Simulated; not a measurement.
Computed with DFT PBE, scalar-relativistic, plane waves, PAW. All cells share a 420 eV cutoff and Γ-centred k meshes spaced about 0.3 Å⁻¹ or finer (0.25 for metals, 2π included). No spin polarisation.

These are static total energies at zero pressure.

Compare these two cells of Li₂AlO₂, each relaxed at this level.

A.

```
Li Al O
1.0
     1.41594    0.81749    7.56460
    -1.41594    0.81749    7.56460
     0.00000   -1.63499    7.56460
Li Al O
2 1 2
Direct
  0.43906 0.43906 0.43906
  0.56094 0.56094 0.56094
  0.00000 0.00000 0.00000
  0.28806 0.28806 0.28806
  0.71194 0.71194 0.71194
```

B.

```
Li Al O
1.0
     2.83365    0.00000    0.00000
    -1.41682    2.45401    0.00000
     0.00000    0.00000    7.47102
Li Al O
2 1 2
Direct
  0.66667 0.33333 0.32117
  0.33333 0.66667 0.67883
  0.00000 0.00000 0.00000
  0.33333 0.66667 0.13748
  0.66667 0.33333 0.86252
```

**Question.** Which form is favoured at zero pressure, and by what margin per atom?

**Answer.** B is lower, by 9 meV/atom. A has space group R-3m (No. 166), 10.5 Å³/atom and no gap on its mesh; B has space group P-3m1 (No. 164), 10.4 Å³/atom and no gap. In A, Li has 3 O at 2.13 Å; around Al lie 6 O at 1.93 Å; O has 3 Al at 1.93 Å and 3 Li at 2.13 Å. In B, around Li lie 3 O at 2.14 Å; around Al lie 6 O at 1.93 Å; O is surrounded by 3 Al at 1.93 Å and 3 Li at 2.14 Å. Both come from trial cells of a structure search.

For metals, differences of a few meV/atom aren't resolved. In R-3m, P-3m1 an odd number of electrons in the primitive cell allows no gap without spin; a larger cell or a magnetic state could open one. Trial moments fell under 0.15 μB along the way in R-3m and P-3m1; another start might hold them. With atoms moved at random, B came back. A had no clear such test and can be a saddle point.

Wall-clock times, where recorded: PBE single point (4 runs, 5 atoms), 6.8 to 11 s each on one thread; PBE cell relaxation (2 runs, 5 atoms), 33 s to 1.8 min each on one thread; PBE phonon run, 3.4 min on 3 threads. They ran on Intel Xeon at 2.5 GHz (Skylake/Cascade Lake). Launch command of the longest: `dft run input.yaml --threads 3 --pin off --max-ram 7680MiB --backend cpu --events-out ev --progress --plain --runs-dir out`. The times give a sense of scale, and aren't a controlled comparison. The hosts were shared, so the times are rough. The program was a development build.
